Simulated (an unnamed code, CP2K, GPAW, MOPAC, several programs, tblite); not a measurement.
# BaSrO2: cheap methods against density-functional theory, part 2 of 3

BaSrO2 is computed with 9 methods, from the cheapest up to r2SCAN.

Several programs; a static lattice, no spin polarisation.

## Step 5: PBE/SZV (small basis, CP2K 2026.2)

A small atomic basis brings errors of its own in gap and pressure, and the grid adds noise to the pressure.

Contents of run.inp:

```
&GLOBAL
 PROJECT run
 RUN_TYPE ENERGY_FORCE
 PRINT_LEVEL LOW
&END GLOBAL
&FORCE_EVAL
 METHOD QS
 STRESS_TENSOR ANALYTICAL
 &DFT
  BASIS_SET_FILE_NAME BASIS_MOLOPT
  POTENTIAL_FILE_NAME GTH_POTENTIALS
  &QS
   EXTRAPOLATION USE_GUESS
  &END QS
  &MGRID
   CUTOFF 500
   REL_CUTOFF 50
  &END MGRID
  &XC
   &XC_FUNCTIONAL PBE
   &END XC_FUNCTIONAL
  &END XC
  &KPOINTS
   SCHEME MONKHORST-PACK 5 5 5
   SYMMETRY F
   FULL_GRID F
  &END KPOINTS
  &SCF
   ADDED_MOS 10
   EPS_SCF 1e-6
   MAX_SCF 80
   &DIAGONALIZATION
   &END DIAGONALIZATION
   &MIXING
    METHOD BROYDEN_MIXING
    ALPHA 0.3
   &END MIXING
   &SMEAR
    METHOD FERMI_DIRAC
    ELECTRONIC_TEMPERATURE [K] 232
   &END SMEAR
   &PRINT
    &ITERATION_INFO
    &END ITERATION_INFO
   &END PRINT
  &END SCF
  &PRINT
   &BAND_STRUCTURE
    FILE_NAME bands.bs
    ADDED_MOS 6
    &KPOINT_SET
     UNITS B_VECTOR
     SPECIAL_POINT 0.00000000 0.00000000 0.00000000
     NPOINTS 0
    &END KPOINT_SET
    &KPOINT_SET
     UNITS B_VECTOR
     SPECIAL_POINT 0.00000000 0.50000000 0.00000000
     NPOINTS 0
    &END KPOINT_SET
    &KPOINT_SET
     UNITS B_VECTOR
     SPECIAL_POINT 0.50000000 0.50000000 0.00000000
     NPOINTS 0
    &END KPOINT_SET
    &KPOINT_SET
     UNITS B_VECTOR
     SPECIAL_POINT 0.00000000 0.00000000 0.50000000
     NPOINTS 0
    &END KPOINT_SET
    &KPOINT_SET
     UNITS B_VECTOR
     SPECIAL_POINT 0.00000000 0.50000000 0.50000000
     NPOINTS 0
    &END KPOINT_SET
    &KPOINT_SET
     UNITS B_VECTOR
     SPECIAL_POINT 0.50000000 0.50000000 0.50000000
     NPOINTS 0
    &END KPOINT_SET
    &KPOINT_SET
     UNITS B_VECTOR
     SPECIAL_POINT 0.25000000 0.00000000 0.00000000
     NPOINTS 0
    &END KPOINT_SET
    &KPOINT_SET
     UNITS B_VECTOR
     SPECIAL_POINT 0.00000000 0.25000000 0.00000000
     NPOINTS 0
    &END KPOINT_SET
    &KPOINT_SET
     UNITS B_VECTOR
     SPECIAL_POINT 0.00000000 0.00000000 0.25000000
     NPOINTS 0
    &END KPOINT_SET
    &KPOINT_SET
     UNITS B_VECTOR
     SPECIAL_POINT 0.25000000 0.25000000 0.00000000
     NPOINTS 0
    &END KPOINT_SET
    &KPOINT_SET
     UNITS B_VECTOR
     SPECIAL_POINT 0.25000000 0.00000000 0.25000000
     NPOINTS 0
    &END KPOINT_SET
    &KPOINT_SET
     UNITS B_VECTOR
     SPECIAL_POINT 0.00000000 0.25000000 0.25000000
     NPOINTS 0
    &END KPOINT_SET
    &KPOINT_SET
     UNITS B_VECTOR
     SPECIAL_POINT 0.25000000 0.25000000 0.25000000
     NPOINTS 0
    &END KPOINT_SET
   &END BAND_STRUCTURE
  &END PRINT
 &END DFT
 &SUBSYS
  &CELL
   A 3.79957033 0.00000000 0.00000000
   B 0.00000000 3.79957033 0.00000000
   C -0.00000000 -0.00000000 5.36846978
  &END CELL
  &COORD
   SCALED
   Sr -0.00000000 0.00000000 0.00000000
   O -0.00000000 0.00000000 0.50000000
   Ba 0.50000000 0.50000000 0.50000000
   O 0.50000000 0.50000000 -0.00000000
  &END COORD
  &KIND Sr
   BASIS_SET SZV-MOLOPT-SR-GTH
   POTENTIAL GTH-PBE
  &END KIND
  &KIND O
   BASIS_SET SZV-MOLOPT-SR-GTH
   POTENTIAL GTH-PBE
  &END KIND
  &KIND Ba
   BASIS_SET SZV-MOLOPT-SR-GTH
   POTENTIAL GTH-PBE
  &END KIND
 &END SUBSYS
 &PRINT
  &STRESS_TENSOR
  &END STRESS_TENSOR
  &FORCES
  &END FORCES
 &END PRINT
&END FORCE_EVAL
```

On the command line:

```console
cp2k.psmp -i run.inp
```

Standard output (excerpt; [...] marks lines left out):

```text
[...]
 CP2K| version string:                                       CP2K version 2026.2
[...]
                             - Atoms:                                          4
[...]
                             - Spherical basis functions:                     18
[...]
 Number of electrons:                                                         32
[...]
  *** SCF run converged in    13 steps ***
[...]
  Overlap energy of the core charge distribution:               0.00000000000000
  Self energy of the core charge distribution:               -194.06193869864427
  Core Hamiltonian energy:                                     50.87344044047491
  Hartree energy:                                              71.13219311208152
  Exchange-correlation energy:                                -15.88773486446505
  Electronic entropic energy:                                  -0.00004652926237
  Fermi energy:                                                 0.46131539831818
  Total energy:                                               -87.94408653981597
  Total energy (extrapolated to T->0):                        -87.94406327518479
[...]
 ENERGY| Total FORCE_EVAL ( QS ) energy [hartree]            -87.944085096726994
[...]
```

No gap; pressure 26.2 GPa.

Further single points at scaled volumes (the reference cell, shape and fractional coordinates held; logs not shown):

| volume (Å³/atom) | energy (meV/atom, from the lowest) |
| --- | --- |
| 17.05 | 805.1 |
| 18.21 | 500.8 |
| 19.38 | 278.2 |
| 20.54 | 115.9 |
| 21.70 | 0.0 |

The lowest point lies at the end of the range, so no fit is made.

## Step 6: coarse PBE (low cutoff and mesh, the unnamed code)

Contents of input.yaml:

```yaml
crystal:
  lattice:
    - [3.7995703321, 0.0, 0.0]
    - [0.0, 3.7995703321, 0.0]
    - [0.0, 0.0, 5.3684697789]
  atoms:
    - { symbol: Sr, position: [0.0, 0.0, 0.0] }
    - { symbol: O, position: [0.0, 0.0, 0.5] }
    - { symbol: Ba, position: [0.5, 0.5, 0.5] }
    - { symbol: O, position: [0.5, 0.5, 0.0] }
kpoints:
  mp_grid: { grid: [4, 4, 2] }
  band_path:
    path:
      - [0.0, 0.0, 0.0]
      - [0.0, 0.5, 0.0]
      - [0.5, 0.5, 0.0]
      - [0.0, 0.0, 0.5]
      - [0.0, 0.5, 0.5]
      - [0.5, 0.5, 0.5]
    npoints: 1
hamiltonian:
  xc: pbe
scf:
  occupations: { method: fermi_dirac, width: 0.02 }
  n_extra_bands: 5
output:
  forces: true
  stress: true
  eigenvalues: true
basis:
  ecutwfc: 260
```

On the command line:

```console
dft run input.yaml --threads 2 --pin off --max-ram 2764MiB --backend cpu --events-out ev --progress --plain --runs-dir out
```

Standard output (excerpt; [...] marks lines left out):

```text
Warning: basis.ecutwfc = 260 eV is below the records' recommended 420 eV, and the density's cutoff is lower with it unless basis.ecutrho_ratio is high enough to keep the records' density cutoff: compare with a run at a higher cutoff
Warning: RAYON_NUM_THREADS=2 ignored (pool sized by the plan → 2); use --threads N
scf.n_extra_bands = 5 over 16 filled bands (N_el = 32.0): the run solves 21 bands
[...]
Pseudopotentials: kind: paw
Pseudopotential: Sr, paw, valence charge 10, recommended cutoff 420 eV (normal), Sr.paw
[...]
  atom   3  Ba    -0.00000000     0.00000000     0.00000000
  atom   4  O      0.00000000    -0.00000000     0.00000000
[...]
--- Stress (GPa, compression-positive) ---
        1.930325       0.000000       0.000000
        0.000000       1.930325       0.000000
        0.000000       0.000000       2.859608
  P = ⅓ Tr σ = 2.2401 GPa (22.401 kbar)
--- Band table (eV; the first three rows and the last of 12) ---
  k-point 0: bands = ["-25.0481", "-16.8244", "-7.2608", "-7.2064", "-7.0135", "-6.9663", "-6.9663", "-2.3332", "-1.7562", "-1.7562", "7.7658", "7.8429", "7.8429", "8.2660", "8.2660", "8.3101", "10.7892", "11.6151", "13.5895", "13.5895", "13.6059"]
[...]
```

Run time: 0.74 s. Hardware: 2 threads of Arm Neoverse V1, shared host; peak memory 0.28 GiB.

Gap 2.20 eV; pressure 2.2 GPa.

Further single points at scaled volumes (the reference cell, shape and fractional coordinates held; logs not shown):

```csv
volume (Å³/atom),"energy (meV/atom, from the lowest)"
17.83,53.6
18.60,11.6
19.38,2.2
20.15,0.0
20.93,5.3
21.70,28.3
```

No fit is made from these points.

## Step 7: PBE (plane waves, the unnamed code)

Changes to input.yaml since step 6:

```diff
@@ -11,3 +11,3 @@
 kpoints:
-  mp_grid: { grid: [4, 4, 2] }
+  mp_grid: { grid: [6, 6, 6] }
   band_path:
@@ -24,3 +24,3 @@
 scf:
-  occupations: { method: fermi_dirac, width: 0.02 }
+  occupations: { method: fixed }
   n_extra_bands: 5
@@ -30,3 +30 @@
   eigenvalues: true
-basis:
-  ecutwfc: 260
```

On the command line:

```console
dft run input.yaml --threads 2 --pin off --max-ram 2764MiB --backend cpu --events-out ev --progress --plain --runs-dir out
```

Standard output:

```text
Warning: RAYON_NUM_THREADS=2 ignored (pool sized by the plan → 2); use --threads N
scf.n_extra_bands = 5 over 16 filled bands (N_el = 32.0): the run solves 21 bands
Engine: dft, aarch64-unknown-linux-gnu
Pseudopotentials: kind: paw
Pseudopotential: Sr, paw, valence charge 10, recommended cutoff 420 eV (normal), Sr.paw
Pseudopotential: O, paw, valence charge 6, recommended cutoff 420 eV (normal), O.paw
Pseudopotential: Ba, paw, valence charge 10, recommended cutoff 420 eV (normal), Ba.paw
Functional definition: PBE
  parameter kappa = 0.804
  parameter beta = 0.06672455060314922
  exchange = pbe_x(kappa = kappa, mu = beta*pi^2/3)
  correlation = pbe_c(beta = beta)
Crystal: 4 atoms, lattice volume = 77.503 Å³
Basis set: ecut = 420 eV, 1489 PW (Γ), exchange–correlation on 54×54×72 points (8 copies of the dense FFT grid, shifted against one another)
Bands: 21, of which v1, the nominal top of the filled ones, is band 16 counted from 1 (15 counted from 0)
Symmetry: 16 space group operations
Space group: P4/mmm (ITA 123), of the structure as read, at distance tolerance 4.3e-5 Å
k-points: 40 of 216
Non-local potential: Sr, projectors of the file, l = 0: 3, l = 1: 2, l = 2: 2
Non-local potential: O, projectors of the file, l = 0: 2, l = 1: 2, l = 2: 1
Non-local potential: Ba, projectors of the file, l = 0: 3, l = 1: 2, l = 2: 2, l = 3: 2
PAW form: soft (Blöchl's): semilocal exchange-correlation on the pseudo side does not see the compensation charge
PAW one-centre angular grid: Sr, 110 points (default); XC on 64 Gauss nodes
PAW one-centre angular grid: O, 110 points (default); XC on 64 Gauss nodes
PAW one-centre angular grid: Ba, 194 points (default); XC on 64 Gauss nodes
Initial density: superposition of atomic densities (neutral atoms: chi_scale 0, normalization atom), corrected by the library's trained network
Initial wavefunctions: pseudopotential atomic-orbital guess
Functional: x = pbe(κ = 0.804, μ = 0.2195149727645171), c = pbe(β = 0.06672455060314922)
SCF iter   1: F=—  HF=-10633.990503 eV  |F-HF|=—  |Δ(HF+E_count)|=         —  Δρ=1.29e-3  dr2=2.56e-3  ethr=1.77e-3  ⟨swp⟩=5.3  Hψ=4049  notcnv=0  defer=94
preconditioner: auto → Resta (q_TF=auto, 2.354 Å⁻¹)  ε∞=3.6  [insulator: Δε(μ)=2.274 eV  Ē_g=13.724 eV  n_scr=20 (ndim 8)  ℏωp=22.3 eV  f_vac=0.000  ε∞_Penn≈3.6]
SCF iter   2: F=—  HF=-10633.990461 eV  |F-HF|=—  |Δ(HF+E_count)|=   4.15e-5  Δρ=8.32e-4  dr2=6.82e-4  ethr=8.01e-6  ⟨swp⟩=2.9  Hψ=1932  notcnv=0  defer=120
SCF iter   3: F=—  HF=-10633.990433 eV  |F-HF|=—  |Δ(HF+E_count)|=   2.80e-5  Δρ=4.41e-4  dr2=2.55e-4  ethr=2.13e-6  ⟨swp⟩=2.1  Hψ=1221  notcnv=0  defer=120
SCF iter   4: F=—  HF=-10633.990397 eV  |F-HF|=—  |Δ(HF+E_count)|=   3.59e-5  Δρ=1.14e-4  dr2=3.49e-5  ethr=7.96e-7  ⟨swp⟩=2.6  Hψ=1203  notcnv=0  defer=119
SCF iter   5: F=—  HF=-10633.990312 eV  |F-HF|=—  |Δ(HF+E_count)|=   8.53e-5  Δρ=5.92e-5  dr2=2.97e-6  ethr=1.09e-7  ⟨swp⟩=2.5  Hψ=1362  notcnv=0  defer=87
SCF iter   6: F=—  HF=-10633.990314 eV  |F-HF|=—  |Δ(HF+E_count)|=   1.82e-6  Δρ=4.93e-5  dr2=1.53e-6  ethr=9.27e-9  ⟨swp⟩=2.0  Hψ=1326  notcnv=0  defer=90
SCF iter   7: F=-10633.990314 eV  HF=-10633.990314 eV  |F-HF|=2.24e-8  |Δ(HF+E_count)|=   2.43e-7  Δρ=5.31e-6  dr2=1.71e-8  ethr=3.13e-10  ⟨swp⟩=12.3  Hψ=6738  notcnv=0
SCF 1 converged in 7 iterations: F = -10633.990314 eV  dr2 = 1.71e-8
NSCF: frozen V_eff on 6 k-points
SCF converged after 7 iterations
Free energy (F): -10633.990314 eV
Harris-Foulkes:  -10633.990314 eV  (|F-HF|=2.24e-8)
Internal energy: -10633.990314 eV  (E = F + TS)
E sigma→0 (E₀):  -10633.990314 eV
Fermi energy:    8.528072 eV
--- Per-component energies (eV) ---
  E_band       = -78.388647
  E_kinetic    = 767.194629
  E_local      = -1448.205583  (includes V_loc(G=0)·N_el)
  E_nonlocal   = 355.127349
  E_hartree    = 442.823787
  E_xc         = -493.130482
  E_vxc        = -491.389281  (∫ρ·V_xc dr)
  E_paw        = -8235.788826  (= ΣΔE_a)
  E_vpaw       = -146.769487  (= ΣTr[D̂ρ^β])
  E_aug_tail   = 0.004824  (compensation charges beyond the density's cutoff)
  E_ewald      = -2022.016012
  E_smearing   = -0.000000  (= −TS)
  E_closure    = -0.000000  (closes the sum)
  Σ components = -10633.990314   (vs F -10633.990314, Δ=0.00e0)
--- Forces (eV/Å), atoms counted from 1 ---
  atom   1  Sr     0.00000000     0.00000000     0.00000000
  atom   2  O     -0.00000000    -0.00000000     0.00000000
  atom   3  Ba     0.00000000     0.00000000     0.00000000
  atom   4  O      0.00000000     0.00000000     0.00000000
  max |Σ_I F_I| component: 1.35e-29 eV/Å
--- Stress (GPa, compression-positive) ---
        1.391851       0.000000       0.000000
        0.000000       1.391851       0.000000
        0.000000       0.000000       1.358410
  P = ⅓ Tr σ = 1.3807 GPa (13.807 kbar)
--- Band table (eV; the first three rows and the last of 40) ---
  k-point 0: bands = ["-25.0405", "-16.8297", "-7.1999", "-7.0395", "-6.9659", "-6.9659", "-6.7719", "-2.3361", "-1.7586", "-1.7586", "7.6968", "7.7300", "7.7300", "8.1630", "8.1630", "8.2252", "10.7662", "11.6435", "13.5677", "13.5677", "13.5756"]
  k-point 1: bands = ["-25.0402", "-16.8288", "-7.4305", "-7.0787", "-6.9646", "-6.9646", "-6.5216", "-2.1862", "-1.7615", "-1.7615", "7.4305", "7.7013", "7.7013", "7.8496", "8.1461", "8.1461", "10.8818", "12.0147", "13.2213", "13.8414", "13.8414"]
  k-point 2: bands = ["-25.0396", "-16.8271", "-7.6521", "-7.2158", "-6.9619", "-6.9619", "-6.1913", "-1.8846", "-1.7673", "-1.7673", "6.9557", "7.2067", "7.6467", "7.6467", "8.1121", "8.1121", "11.2202", "12.5099", "12.6922", "14.4247", "14.5905"]
  k-point 39: bands = ["-24.9895", "-16.5756", "-7.7831", "-7.2777", "-7.2777", "-7.2337", "-6.0889", "-2.7528", "-2.7528", "-1.4513", "6.8660", "6.9529", "7.2262", "7.2262", "8.4569", "8.4569", "13.2492", "13.2492", "13.4235", "13.4235", "15.6567"]
```

Wall time 2.8 s (2 threads of Arm Neoverse V1, shared host); peak memory 0.36 GiB.

Gap 2.24 eV; pressure 1.4 GPa.

An earlier relaxation at this level, not shown, gives 19.72 Å³ an atom.

Further single points at scaled volumes (its own cell, shape and fractional coordinates held; logs not shown):

```
volume (Å³/atom)  energy (meV/atom, from the lowest)
           18.53                                18.8
           19.13                                 4.5
           19.72                                 0.0
           20.31                                 3.8
           20.90                                14.8
```

A third-order Birch-Murnaghan fit gives V₀ = 19.72 Å³ an atom and B₀ = 75 GPa, with shape and fractional coordinates held.

[end of part 2 of 3]
